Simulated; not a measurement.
**Which arrangement of a defect in rocksalt PbSe is lowest?**

Calculated with an electronic-structure code (density functional theory, PAW, plane waves); no spin–orbit coupling unless a column names it. Supercell Se33Pb32, charge −2, a = 12.200 Å, b = 12.200 Å, c = 12.200 Å, α = 90.00°, β = 90.00°, γ = 90.00°, the single k point (¼, ¼, ¼) without its symmetry partners. All starts hold the same atoms, so total energies compare directly. Each was relaxed with PBEsol in a fixed cell; other functionals are single points on PBEsol atoms.

Starts (places in fractions of the cell):
- start 1: an added Se started as a split pair with a Se atom at (0.250, 0.500, 0.500)
- start 2: Se started in the widest void at (0.375, 0.375, 0.375)

Task: Which start is likely to end lowest, and by about how much?

Result: All starts ended in one structure, by their energies and neighbours.

| start | PBEsol energy above the lowest (eV) | HSE06 energy above the lowest (eV) | moment (μB; PBEsol, HSE06) | nearest atoms at the end (Å) |
| --- | --- | --- | --- | --- |
| start 1 | 0.00 | 0.00 | 0 (no spin) | Pb 2.77, Pb 2.78, Pb 2.78, Pb 2.78 |
| start 2 | 0.00 | 0.00 | 0 (no spin) | Pb 2.77, Pb 2.78, Pb 2.78, Pb 2.78 |

In start 1 an atom moved over 1.2 Å, so the end is another structure than the start's name says. Two or more spare electrons ran without spin, so states with unpaired spins weren't tried; where they sit decides much of these differences. PBEsol nearly closes this host's gap, so charges may not sit on the defect.

Nearest atoms count from the first placed atom, else from the first vacant site. Each end is a point of small forces, not tested as a minimum, and a lower structure may exist that no start reached.

Run times: 4 timed runs behind this (inputs of 65 atoms) needed 7.6 to 57 s of wall time each, on one NVIDIA GB200 GPU, with 8 threads of Arm Neoverse V2. Of these: PBEsol relaxation, 7.6 s; HSE06 single point (2 runs), 56 to 57 s each. Launch command: `dft run in.yaml --threads 8 --pin off --max-ram 118750MiB --runs-dir r --events-out ev --progress --plain --backend cuda --devices 0, --max-vram 170GiB`. The times give a sense of scale, and aren't a controlled comparison. The machines were shared, and the program was a development build.
